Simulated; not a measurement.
The calculation used an electronic-structure code, DFT PBE, scalar-relativistic, plane waves, PAW. Settings: cutoff 420 eV, Γ-centred meshes spaced at most about 0.3 Å⁻¹, and about 0.25 Å⁻¹ or finer for metals (2π included), Gaussian smearing. Collinear spin in cells that started with moments and kept them past the coarse steps, no spin elsewhere.

Temperature and zero-point effects are left out. All come from trial cells, and lower structures may exist.

Question: These unrelaxed guesses for ZnCd₃O are each relaxed within their symmetry. Order them by the energy at which they end, lowest first.
A.

```
CELL_PARAMETERS angstrom
4.13226 0.00000 0.00000
0.00000 4.13226 0.00000
0.00000 0.00000 5.31744
ATOMIC_POSITIONS crystal
Zn 0.00000 0.00000 0.99211
Cd 0.00000 0.50000 0.51472
Cd 0.50000 0.50000 0.11585
Cd 0.50000 0.00000 0.51472
O 0.50000 0.50000 0.70450
```

B.

```
CELL_PARAMETERS angstrom
4.65682 0.00000 0.00000
0.00000 4.65682 0.00000
0.00000 0.00000 4.65682
ATOMIC_POSITIONS crystal
Zn 0.00000 0.00000 0.00000
Cd 0.50000 0.00000 0.50000
Cd 0.00000 0.50000 0.50000
Cd 0.50000 0.50000 0.00000
O 0.50000 0.50000 0.50000
```

C.

```
CELL_PARAMETERS angstrom
4.40023 0.00000 0.00000
0.00000 4.40023 0.00000
0.00000 0.00000 4.40023
ATOMIC_POSITIONS crystal
Zn 0.00000 0.00000 0.00000
Cd 0.00000 0.00000 0.50000
Cd 0.50000 0.00000 0.00000
Cd 0.00000 0.50000 0.00000
O 0.50000 0.50000 0.50000
```

D.

```
CELL_PARAMETERS angstrom
3.83241 0.00000 0.00000
0.00000 4.68458 0.00000
0.00000 0.00000 5.15563
ATOMIC_POSITIONS crystal
Zn 0.00000 0.00000 0.00000
Cd 0.50000 0.50000 0.28648
Cd 0.50000 0.50000 0.71352
Cd 0.00000 0.50000 0.00000
O 0.00000 0.00000 0.50000
```

Answer: A (ends in P4mm, 0 meV/atom), B (ends in Pm-3m, antiperovskite type, 105 meV/atom), D (ends in Pmmm, 0.62 eV/atom), C (ends in Pm-3m, antiperovskite type, 0.66 eV/atom).

Another magnetic order may lie lower. Cells relaxed within their symmetry can be saddle points. Some types were kept out of the candidates beforehand, so the set may lack a known form.

Time and hardware: 4 of the runs behind this (PBE cell relaxation; inputs of 5 atoms) took 43 s to 17 min of wall time each, on one thread of Intel Xeon at 2.7 GHz. Launch command: `dft run input.yaml --threads 1 --pin off --max-ram 2560MiB --backend cpu --events-out ev --progress --plain --runs-dir out`. The hosts were shared with other jobs. The program was a development build.
